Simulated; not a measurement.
# A Be–Hf split interstitial in perovskite SrHfO3, 41 atoms, charge 0, part 2 of 3

unnamed code, PAW.

## Step 3: HSE06 on the final geometry

in.yaml reads:

```yaml
crystal:
  lattice:
    - [8.211132, 0.000000, 0.000000]
    - [0.000000, 8.211132, 0.000000]
    - [0.000000, 0.000000, 8.211132]
  atoms:
    - { symbol: Sr, position: [0.973404, 0.983556, 0.988288] }
    - { symbol: Sr, position: [0.965367, 0.986270, 0.500135] }
    - { symbol: Sr, position: [0.999922, 0.487262, 0.016185] }
    - { symbol: Sr, position: [0.008572, 0.514862, 0.487521] }
    - { symbol: Sr, position: [0.497128, 0.974863, 0.993795] }
    - { symbol: Sr, position: [0.515283, 0.007568, 0.518864] }
    - { symbol: Sr, position: [0.462641, 0.485326, 0.009199] }
    - { symbol: Sr, position: [0.541070, 0.526376, 0.519550] }
    - { symbol: Hf, position: [0.211628, 0.165088, 0.227765] }
    - { symbol: Hf, position: [0.244844, 0.244189, 0.740030] }
    - { symbol: Hf, position: [0.246922, 0.775116, 0.251616] }
    - { symbol: Hf, position: [0.248576, 0.746478, 0.746800] }
    - { symbol: Hf, position: [0.732657, 0.252673, 0.247698] }
    - { symbol: Hf, position: [0.744691, 0.251482, 0.751426] }
    - { symbol: Hf, position: [0.745388, 0.744723, 0.247223] }
    - { symbol: Hf, position: [0.753336, 0.744077, 0.756707] }
    - { symbol: O, position: [0.271370, 0.200995, 0.991468] }
    - { symbol: O, position: [0.224580, 0.286753, 0.466357] }
    - { symbol: O, position: [0.224854, 0.784587, 0.997440] }
    - { symbol: O, position: [0.285827, 0.710217, 0.499610] }
    - { symbol: O, position: [0.701954, 0.285456, 0.996565] }
    - { symbol: O, position: [0.756785, 0.208309, 0.497532] }
    - { symbol: O, position: [0.799804, 0.723051, 0.000522] }
    - { symbol: O, position: [0.716586, 0.778396, 0.503560] }
    - { symbol: O, position: [0.977471, 0.233726, 0.196278] }
    - { symbol: O, position: [0.995121, 0.216390, 0.766073] }
    - { symbol: O, position: [0.995578, 0.753954, 0.298865] }
    - { symbol: O, position: [0.000420, 0.775161, 0.715425] }
    - { symbol: O, position: [0.488050, 0.325878, 0.287595] }
    - { symbol: O, position: [0.493733, 0.276929, 0.713262] }
    - { symbol: O, position: [0.504820, 0.706104, 0.208860] }
    - { symbol: O, position: [0.502256, 0.718084, 0.785534] }
    - { symbol: O, position: [0.376661, 0.990732, 0.269519] }
    - { symbol: O, position: [0.276242, 0.997319, 0.707222] }
    - { symbol: O, position: [0.221670, 0.511811, 0.220720] }
    - { symbol: O, position: [0.218497, 0.493441, 0.783663] }
    - { symbol: O, position: [0.728796, 0.997800, 0.215237] }
    - { symbol: O, position: [0.722691, 0.996811, 0.781347] }
    - { symbol: O, position: [0.779776, 0.496513, 0.288849] }
    - { symbol: O, position: [0.779314, 0.498073, 0.710749] }
    - { symbol: Be, position: [0.319669, 0.399874, 0.329744] }
  symmetry: { detect: false }
kpoints:
  mp_grid: { grid: [1, 1, 1], shift: [0.25, 0.25, 0.25] }
hamiltonian:
  xc: hse06
scf:
  occupations: { method: fermi_dirac, width: 0.01 }
output:
  forces: true
  eigenvalues: true
  populations: true
  eigenstates: { kpoints: [[0.25, 0.25, 0.25]], e_range: [-6.0, 6.0], localisation: true }
```

The run is started by

```
$ dft run in.yaml --threads 8 --pin off --max-ram 13300MiB --runs-dir r --events-out ev --progress --plain
```

The program printed:

```text
Pseudopotentials: kind: paw
Functional definition: HSE06
  parameter a = 0.25
  parameter omega = 0.11/bohr
  exchange = pbe_x - a*pbe_x_sr(omega) + a*exact_x_sr(omega)
  correlation = pbe_c
Crystal: 41 atoms, lattice volume = 553.617 Å³
Basis set: ecut = 420 eV, 10827 PW (Γ), exchange–correlation on 120×120×120 points (8 copies of the dense FFT grid, shifted against one another)
Bands: 261, of which v1, the nominal top of the filled ones, is band 217 counted from 1 (216 counted from 0)
Symmetry: 1 space group operations
k-points: 1
Non-local potential: Sr, projectors of the file, l = 0: 3, l = 1: 2, l = 2: 2
Non-local potential: Hf, projectors of the file, l = 0: 3, l = 1: 2, l = 2: 2, l = 3: 3
Non-local potential: O, projectors of the file, l = 0: 2, l = 1: 2, l = 2: 1
Non-local potential: Be, projectors of the file, l = 0: 2, l = 1: 2, l = 2: 1
PAW form: soft (Blöchl's): semilocal exchange-correlation on the pseudo side does not see the compensation charge
PAW frozen core: Sr, regenerated for the run's functional, and the local potential with it (the file was generated under x = pbe(κ = 0.804, μ = 0.2195149727645171), c = pbe(β = 0.06672455060314922))
PAW frozen core: Hf, regenerated for the run's functional, and the local potential with it (the file was generated under x = pbe(κ = 0.804, μ = 0.2195149727645171), c = pbe(β = 0.06672455060314922))
PAW frozen core: O, regenerated for the run's functional, and the local potential with it (the file was generated under x = pbe(κ = 0.804, μ = 0.2195149727645171), c = pbe(β = 0.06672455060314922))
PAW frozen core: Be, regenerated for the run's functional, and the local potential with it (the file was generated under x = pbe(κ = 0.804, μ = 0.2195149727645171), c = pbe(β = 0.06672455060314922))
PAW one-centre angular grid: Sr, 110 points (default); XC on 64 Gauss nodes
PAW one-centre angular grid: Hf, 590 points (default); XC on 64 Gauss nodes
PAW one-centre angular grid: O, 110 points (default); XC on 96 Gauss nodes
PAW one-centre angular grid: Be, 110 points (default); XC on 64 Gauss nodes
Initial density: superposition of atomic densities (neutral atoms: chi_scale 0, normalization atom), corrected by the library's trained network
Initial wavefunctions: pseudopotential atomic-orbital guess
Functional: x = pbe(κ = 0.804, μ = 0.2195149727645171), c = pbe(β = 0.06672455060314922), warm-up for x = pbe(κ = 0.804, μ = 0.2195149727645171) + 0.25 (exact − pbe) at short range (hse, ω = 0.20786987370883472 Å⁻¹), c = pbe(β = 0.06672455060314922); HSE06 as pw.x's `hse` composes it (authors' and Libxc's form: `xc: wpbeh`)
SCF iter   1: F=—  HF=-167904.974800 eV  |F-HF|=—  |Δ(HF+E_count)|=         —  Δρ=5.75e-3  dr2=4.90e-1  ethr=1.77e-3  ⟨swp⟩=16.0  Hψ=1232  notcnv=0
preconditioner: auto → none  [insulator: Δε(μ)=1.157 eV  Ē_g=16.953 eV  σ=0.010 eV  W_gap=1.00  n_scr=170 (ndim 8)  ℏωp=31.6 eV  f_vac=0.012  D(μ)=0.00/eV (n_scr^D=0)]
SCF iter   2: F=—  HF=-167904.929156 eV  |F-HF|=—  |Δ(HF+E_count)|=   4.56e-2  Δρ=5.70e-3  dr2=2.99e-1  ethr=1.13e-4  ⟨swp⟩=8.0  Hψ=825  notcnv=0  defer=17
iter 3 solved again at ethr=3.08e-6 eV; its pass at ethr=6.89e-5 eV (dr2=1.34e-2 eV) is discarded
SCF iter   3: F=—  HF=-167904.860437 eV  |F-HF|=—  |Δ(HF+E_count)|=   6.87e-2  Δρ=1.90e-3  dr2=1.38e-2  ethr=3.08e-6  ⟨swp⟩=8.0  Hψ=1441  notcnv=0  defer=21
SCF iter   4: F=—  HF=-167904.860757 eV  |F-HF|=—  |Δ(HF+E_count)|=   3.20e-4  Δρ=1.12e-3  dr2=7.32e-3  ethr=3.08e-6  ⟨swp⟩=17.0  Hψ=738  notcnv=0  defer=2
SCF iter   5: F=—  HF=-167904.859533 eV  |F-HF|=—  |Δ(HF+E_count)|=   1.22e-3  Δρ=3.23e-4  dr2=3.78e-4  ethr=1.69e-6  ⟨swp⟩=7.0  Hψ=692  notcnv=0  defer=2
SCF iter   6: F=-167904.859560 eV  HF=-167904.859580 eV  |F-HF|=2.07e-5  |Δ(HF+E_count)|=   4.71e-5  Δρ=1.48e-4  dr2=7.98e-5  ethr=8.72e-8  ⟨swp⟩=6.0  Hψ=637  notcnv=0  defer=2
SCF 1 stopped early in 6 iterations: F = -167904.859560 eV  dr2 = 7.98e-5
Initial density: handed on by an earlier stage of this run
Initial wavefunctions: those handed on with the density
Functional: x = pbe(κ = 0.804, μ = 0.2195149727645171) + 0.25 (exact − pbe) at short range (hse, ω = 0.20786987370883472 Å⁻¹), c = pbe(β = 0.06672455060314922); HSE06 as pw.x's `hse` composes it (authors' and Libxc's form: `xc: wpbeh`)
Exchange kernel: α = 0.2500, screened, ω = 0.2079 Å⁻¹, Wigner–Seitz truncation, v(0) = 795.0058 eV·Å³, q-mesh 1×1×1, nearest image of the exchange supercell L = 8.21 Å, pair-density grid 40×40×40, without the augmentation charges, whose exchange is taken in its separable form (sized by the pseudopotential files, 54×54×54 at the most)
Frozen-core exchange: fock
SCF iter   1: F=—  HF=-167925.605182 eV  |F-HF|=—  |Δ(HF+E_count)|=         —  Δρ=9.12e-3  dr2=5.54e-1  ethr=1.84e-7  ⟨swp⟩=12.0  Hψ=1494  notcnv=0
preconditioner: auto → none  [insulator: Δε(μ)=1.861 eV  Ē_g=17.573 eV  σ=0.010 eV  W_gap=1.00  n_scr=170 (ndim 8)  ℏωp=29.7 eV  f_vac=0.012  D(μ)=0.00/eV (n_scr^D=0)]
SCF iter   2: F=—  HF=-167925.127106 eV  |F-HF|=—  |Δ(HF+E_count)|=   4.78e-1  Δρ=6.78e-3  dr2=1.57e-1  ethr=1.84e-7  ⟨swp⟩=7.0  Hψ=1318  notcnv=0
SCF iter   3: F=—  HF=-167925.089745 eV  |F-HF|=—  |Δ(HF+E_count)|=   3.74e-2  Δρ=1.92e-3  dr2=3.84e-2  ethr=1.84e-7  ⟨swp⟩=5.0  Hψ=1097  notcnv=0
SCF iter   4: F=—  HF=-167925.283593 eV  |F-HF|=—  |Δ(HF+E_count)|=   1.94e-1  Δρ=1.63e-3  dr2=1.57e-2  ethr=1.84e-7  ⟨swp⟩=5.0  Hψ=1137  notcnv=0
SCF iter   5: F=—  HF=-167925.274795 eV  |F-HF|=—  |Δ(HF+E_count)|=   8.80e-3  Δρ=6.28e-4  dr2=1.93e-3  ethr=1.84e-7  ⟨swp⟩=5.0  Hψ=917  notcnv=0
SCF iter   6: F=—  HF=-167925.273645 eV  |F-HF|=—  |Δ(HF+E_count)|=   1.15e-3  Δρ=2.01e-4  dr2=3.43e-4  ethr=1.84e-7  ⟨swp⟩=4.0  Hψ=684  notcnv=0
SCF iter   7: F=—  HF=-167925.275958 eV  |F-HF|=—  |Δ(HF+E_count)|=   2.31e-3  Δρ=1.69e-4  dr2=1.53e-4  ethr=2.82e-8  ⟨swp⟩=5.0  Hψ=868  notcnv=0
SCF iter   8: F=-167925.275908 eV  HF=-167925.275910 eV  |F-HF|=1.49e-6  |Δ(HF+E_count)|=   4.78e-5  Δρ=3.94e-5  dr2=1.06e-5  ethr=2.82e-8  ⟨swp⟩=4.0  Hψ=604  notcnv=0
SCF 2 stopped early in 8 iterations: F = -167925.275908 eV  dr2 = 1.06e-5
  Residual-converged pass: ⟨swp⟩=5.0  Hψ=813  notcnv=0  max |occ|·‖R‖ = 5.2e-6 eV (tolerance 6.7e-6 eV)  dr2=1.07e-5  dr2_onsite=1.42e-6  max |Δocc| = 0.0e0
hybrid outer 1: dexx = +2.048e-1 eV, tail = 4.16e-3 eV
SCF iter   1: F=—  HF=-167925.268233 eV  |F-HF|=—  |Δ(HF+E_count)|=         —  Δρ=9.67e-5  dr2=3.26e-5  ethr=4.79e-6  ⟨swp⟩=5.0  Hψ=539  notcnv=0
preconditioner: auto → none  [insulator: Δε(μ)=1.868 eV  Ē_g=17.361 eV  σ=0.010 eV  W_gap=1.00  n_scr=170 (ndim 8)  ℏωp=29.7 eV  f_vac=0.016  D(μ)=0.00/eV (n_scr^D=0)]
SCF iter   2: F=—  HF=-167925.268263 eV  |F-HF|=—  |Δ(HF+E_count)|=   2.96e-5  Δρ=4.47e-5  dr2=7.53e-6  ethr=6.79e-9  ⟨swp⟩=5.0  Hψ=836  notcnv=0
SCF iter   3: F=—  HF=-167925.268262 eV  |F-HF|=—  |Δ(HF+E_count)|=   5.57e-7  Δρ=2.00e-5  dr2=8.11e-7  ethr=1.44e-9  ⟨swp⟩=4.0  Hψ=560  notcnv=0
SCF iter   4: F=—  HF=-167925.268265 eV  |F-HF|=—  |Δ(HF+E_count)|=   2.76e-6  Δρ=1.17e-5  dr2=5.92e-7  ethr=1.48e-10  ⟨swp⟩=5.0  Hψ=850  notcnv=0
SCF iter   5: F=—  HF=-167925.268265 eV  |F-HF|=—  |Δ(HF+E_count)|=   1.27e-7  Δρ=5.91e-6  dr2=2.59e-7  ethr=1.35e-10  ⟨swp⟩=4.0  Hψ=669  notcnv=0
SCF iter   6: F=—  HF=-167925.268265 eV  |F-HF|=—  |Δ(HF+E_count)|=   6.82e-8  Δρ=1.06e-6  dr2=1.06e-8  ethr=5.84e-11  ⟨swp⟩=4.0  Hψ=548  notcnv=0
SCF iter   7: F=-167925.268265 eV  HF=-167925.268265 eV  |F-HF|=4.19e-9  |Δ(HF+E_count)|=   5.04e-8  Δρ=1.06e-6  dr2=5.75e-9  ethr=3.11e-12 (applied; sched 1.00e-12)  ⟨swp⟩=7.0  Hψ=590  notcnv=0
SCF 3 converged in 7 iterations: F = -167925.268265 eV  dr2 = 5.75e-9
  Residual-converged pass: ⟨swp⟩=3.0  Hψ=575  notcnv=0  max |occ|·‖R‖ = 1.7e-6 eV (tolerance 2.0e-6 eV)  dr2=5.85e-9  dr2_onsite=6.60e-10  max |Δocc| = 0.0e0
[... from here the SCF cycle lines were not kept, up to the last twenty ...]
hybrid outer 2: dexx = +2.067e-5 eV, tail = 6.77e-7 eV, Δε = 8.90e-3 eV (about 2.79e-4 eV left of the loop's levels), ΔF = 5.94e-2 eV/Å (tail 9.34e-3)
SCF iter   1: F=—  HF=-167925.268263 eV  |F-HF|=—  |Δ(HF+E_count)|=         —  Δρ=3.10e-6  dr2=4.84e-8  ethr=7.80e-10  ⟨swp⟩=20.0  Hψ=802  notcnv=1
preconditioner: auto → none  [insulator: Δε(μ)=1.867 eV  Ē_g=17.363 eV  σ=0.010 eV  W_gap=1.00  n_scr=170 (ndim 8)  ℏωp=29.7 eV  f_vac=0.016  D(μ)=0.00/eV (n_scr^D=0)]
SCF iter   2: F=—  HF=-167925.268263 eV  |F-HF|=—  |Δ(HF+E_count)|=   1.58e-8  Δρ=9.50e-7  dr2=5.56e-9  ethr=1.01e-11  ⟨swp⟩=4.0  Hψ=683  notcnv=0
SCF iter   3: F=-167925.268263 eV  HF=-167925.268263 eV  |F-HF|=1.05e-9  |Δ(HF+E_count)|=   1.41e-8  Δρ=5.56e-7  dr2=1.52e-9  ethr=3.12e-12 (applied; sched 1.00e-12)  ⟨swp⟩=7.0  Hψ=514  notcnv=0
SCF 4 converged in 3 iterations: F = -167925.268263 eV  dr2 = 1.52e-9
  Residual-converged pass: ⟨swp⟩=3.0  Hψ=611  notcnv=0  max |occ|·‖R‖ = 1.2e-6 eV (tolerance 1.4e-6 eV)  dr2=1.71e-9  dr2_onsite=4.53e-10  max |Δocc| = 0.0e0
hybrid outer 3: dexx = +1.767e-8 eV, tail = 5.15e-9 eV, Δε = 2.04e-4 eV (about 2.85e-5 eV left of the loop's levels), ΔF = 3.28e-4 eV/Å (tail 4.61e-4)
NSCF: frozen V_eff on 1 k-points
hybrid SCF converged: 3 outer / 18 inner (+6 warm-up), last move |dexx| = 1.77e-8 eV, tail = 5.15e-9 eV
Stability not checked: this state was not tested for a lower state beside it, because the functional holds exact exchange (a hybrid, or Hartree-Fock), whose exchange loop this test does not read (fock_operator; see scf.lower_state_search)
Free energy (F): -167925.268263 eV
Harris-Foulkes:  -167925.268263 eV  (|F-HF|=1.05e-9)
Internal energy: -167925.268263 eV  (E = F + TS)
E sigma→0 (E₀):  -167925.268263 eV
Fermi energy:    14.713904 eV
--- Per-component energies (eV) ---
  E_band       = -1936.708905
  E_kinetic    = 9586.076613
  E_local      = -64591.067997  (includes V_loc(G=0)·N_el)
  E_nonlocal   = -7320.266167
  E_hartree    = 28389.100516
  E_xc         = -4450.651453
  E_vxc        = -4544.787280  (∫ρ·V_xc dr)
  E_exx        = -1582.966551  (= α·E_x^exact, valence–valence)
  E_paw        = -80309.222940  (= ΣΔE_a)
  E_vpaw       = 11321.005988  (= ΣTr[D̂ρ^β])
  E_aug_tail   = 0.058665  (compensation charges beyond the density's cutoff)
  E_ewald      = -47651.920606
  E_core_change = 5.591649  (= ΣΔE_core)
  E_smearing   = -0.000000  (= −TS)
  E_closure    = 0.000007  (closes the sum)
  Σ components = -167925.268263   (vs F -167925.268263, Δ=-2.91e-11)
--- Forces (eV/Å), atoms counted from 1 ---
  atom   1  Sr     0.02624166     0.02155505     0.04135309
  atom   2  Sr     0.03317705     0.02376515    -0.01992720
  atom   3  Sr    -0.00388346    -0.00244139    -0.01478398
  atom   4  Sr    -0.00903757    -0.01433912     0.00236855
  atom   5  Sr    -0.00259076     0.00995833     0.01576279
  atom   6  Sr    -0.02122637    -0.01625942    -0.03314341
  atom   7  Sr     0.00615698     0.02284990    -0.01456362
  atom   8  Sr    -0.04225267    -0.02935259    -0.01573900
  atom   9  Hf    -0.00703560    -0.15534503     0.05005157
  atom  10  Hf     0.01093316    -0.01745000     0.08859576
  atom  11  Hf     0.02730271     0.11018410    -0.00795447
  atom  12  Hf    -0.00145399     0.01315415     0.00924363
  atom  13  Hf     0.11609222    -0.02118812    -0.03514380
  atom  14  Hf    -0.00169155     0.03189843    -0.00859406
  atom  15  Hf     0.00392404     0.01055751     0.00037523
  atom  16  Hf     0.00106896    -0.05692768     0.01714121
  atom  17  O     -0.01163199     0.03329167    -0.10312559
  atom  18  O      0.09729953     0.12767656    -0.10250753
  atom  19  O     -0.00657746    -0.02364349    -0.06633110
  atom  20  O     -0.01357768    -0.00162875     0.03834787
  atom  21  O      0.02053715    -0.01267524    -0.00230777
  atom  22  O      0.01120847     0.03179733     0.00151877
  atom  23  O     -0.04567727     0.00429151    -0.04181432
  atom  24  O     -0.00005336    -0.01724720     0.02445243
  atom  25  O     -0.06779588     0.07850253     0.02709231
  atom  26  O     -0.00831107     0.01916572    -0.03270951
  atom  27  O     -0.05525338    -0.04575402    -0.03456959
  atom  28  O     -0.03570968    -0.01099374     0.02415725
  atom  29  O     -0.30997821     0.10700567     0.04384334
  atom  30  O     -0.01398000    -0.01007403     0.01786298
  atom  31  O      0.05282859    -0.02723866     0.01938430
  atom  32  O      0.02505005     0.00924105    -0.03784105
  atom  33  O      0.01926656     0.02892248    -0.00066051
  atom  34  O     -0.01989619     0.01203117    -0.01357407
  atom  35  O      0.20616232    -0.26634492     0.23824340
  atom  36  O      0.00638580    -0.00344960    -0.03950146
  atom  37  O      0.01382729    -0.00425752     0.01866405
  atom  38  O      0.03271559    -0.01302075    -0.02703999
  atom  39  O     -0.03325667     0.01977531    -0.02731469
  atom  40  O     -0.01549741     0.00636033     0.05089433
  atom  41  Be     0.01615756     0.02758420    -0.05016325
  max |Σ_I F_I| component: 6.31e-5 eV/Å
--- Band table (eV) ---
  k-point 0: bands = ["-53.0344", "-52.8078", "-52.7760", "-52.7133", "-52.6862", "-52.4472", "-52.1950", "-51.9935", "-24.5204", "-24.4345", "-24.3917", "-24.3387", "-24.3214", "-24.2583", "-24.2010", "-24.1133", "-20.5122", "-20.4968", "-20.4656", "-20.4122", "-20.3554", "-20.3423", "-20.2963", "-20.2501", "-20.2440", "-20.2132", "-20.2069", "-20.1855", "-20.1679", "-20.1553", "-20.1321", "-19.9946", "-19.9468", "-19.9281", "-19.7944", "-19.7514", "-19.7267", "-19.5587", "-19.5153", "-19.2911", "-8.8437", "-8.6755", "-8.5202", "-8.4974", "-8.3333", "-8.2426", "-8.2036", "-8.0305", "-7.9790", "-7.9443", "-7.8889", "-7.7841", "-7.7679", "-7.7307", "-7.6970", "-7.6295", "-7.5467", "-7.5283", "-7.4227", "-7.3402", "-7.3205", "-7.2226", "-7.1920", "-7.0087", "-5.3389", "-5.2683", "-5.2395", "-5.2201", "-5.1564", "-5.1340", "-5.1282", "-5.0809", "-5.0690", "-5.0569", "-5.0265", "-5.0046", "-4.9809", "-4.9452", "-4.9109", "-4.8524", "-4.8404", "-4.8263", "-4.7740", "-4.7128", "-4.6750", "-4.6450", "-4.6059", "-4.4396", "-2.8887", "-2.8843", "-2.8831", "-2.8742", "-2.8699", "-2.8291", "-2.8261", "-2.6290", "-2.6152", "-2.6134", "-2.6105", "-2.6078", "-2.6004", "-2.5996", "-2.5955", "-2.5926", "-2.5906", "-2.5877", "-2.5820", "-2.5628", "-2.5417", "-2.5391", "-2.5384", "-2.5353", "-2.5292", "-2.5285", "-2.5207", "-2.5119", "-2.5093", "-2.5057", "-2.5008", "-2.4957", "-2.4931", "-2.4833", "-2.4656", "-2.2706", "-2.2689", "-2.2605", "-2.2557", "-2.2459", "-2.2214", "-2.2179", "-2.0809", "-2.0722", "-2.0670", "-2.0544", "-2.0451", "-2.0056", "-1.9928", "-1.9030", "-1.8938", "-1.8618", "-1.8473", "-1.8231", "-1.7646", "-1.7571", "5.1124", "5.5581", "5.6287", "5.7016", "5.8293", "5.8782", "5.9124", "6.0005", "6.0678", "6.0907", "6.1461", "6.2054", "6.2476", "6.3307", "6.3930", "6.5155", "6.6175", "6.7419", "6.7664", "6.8865", "6.9625", "7.0293", "7.0739", "7.1783", "7.2446", "7.2978", "7.3102", "7.3489", "7.3992", "7.4316", "7.4521", "7.4767", "7.5528", "7.5797", "7.6509", "7.6832", "7.7255", "7.8205", "7.8825", "7.9491", "8.0335", "8.1495", "8.2363", "8.2710", "8.3811", "8.4351", "8.4714", "8.5849", "8.6105", "8.6720", "8.6907", "8.7398", "8.7518", "8.7944", "8.8259", "8.8643", "8.9159", "8.9543", "9.0068", "9.0369", "9.1047", "9.1255", "9.1735", "9.2314", "9.3102", "9.3682", "9.4250", "9.4693", "9.4876", "9.5717", "9.6222", "9.7779", "13.7805", "15.6473", "16.0238", "16.1533", "16.2429", "16.3843", "16.4423", "16.6386", "16.9422", "17.1114", "17.2038", "17.2954", "17.3642", "17.4199", "17.4687", "17.5699", "17.6906", "17.7392", "17.8348", "17.9124", "17.9665", "18.0822", "18.1228", "18.2316", "18.2534", "18.2968", "18.4252", "18.5571", "18.5761", "18.6299", "18.7471", "18.8941", "18.9326", "18.9960", "19.0732", "19.1615", "19.2756", "19.3461", "19.4213", "19.4714", "19.5602", "19.5895", "19.6748", "19.7703", "19.8325"]
--- Löwdin populations: 41 sites ---
  site symbol       q [e]
     0     Sr      8.2543
     1     Sr      8.2759
     2     Sr      8.2341
     3     Sr      8.2344
     4     Sr      8.2388
     5     Sr      8.2365
     6     Sr      8.2378
     7     Sr      8.2267
     8     Hf     25.2921
     9     Hf     24.6068
    10     Hf     24.7804
    11     Hf     24.6456
    12     Hf     24.6129
    13     Hf     24.6493
    14     Hf     24.6747
    15     Hf     24.6938
    16      O      6.8690
    17      O      7.0401
    18      O      6.9161
    19      O      6.9292
    20      O      6.9098
    21      O      6.9517
    22      O      6.9140
    23      O      6.9811
    24      O      6.8776
    25      O      6.9073
    26      O      6.9460
    27      O      6.9183
    28      O      7.1174
    29      O      6.9164
    30      O      6.9382
    31      O      6.9425
    32      O      6.8832
    33      O      6.9106
    34      O      7.1839
    35      O      6.9349
    36      O      6.9282
    37      O      6.9573
    38      O      6.9252
    39      O      6.9162
    40     Be      0.4564
  spilling = 0.006763 (of n_electrons = 434.000000)
```

Wall time 2 min (8 threads of Intel Xeon Platinum 8259CL at 2.50GHz, shared host); peak memory 3 GiB.

Top filled level 13.780 eV, lowest empty level 15.647 eV: 1.87 eV apart at the single k point (¼, ¼, ¼).

The states next to the gap (eigenstates.tsv), from the top filled level:

```csv
level (eV),spin,filling,atoms sharing it,main element,its share,largest atom
0.00,both,2.00,5.9,Hf,0.50,Hf9 (0.35)
1.87,both,0.00,12.4,Hf,0.43,Hf9 (0.22)
2.24,both,0.00,17.4,Hf,0.54,Hf16 (0.14)
2.37,both,0.00,18.6,Hf,0.52,Hf10 (0.12)
2.46,both,0.00,15.0,Hf,0.55,Hf10 (0.15)
```

On these atoms HSE06 leaves forces up to 0.41 eV/Å (on O35), as they were relaxed at another level of theory (and may have been on other k points).

(Continued in part 3 of 3.)
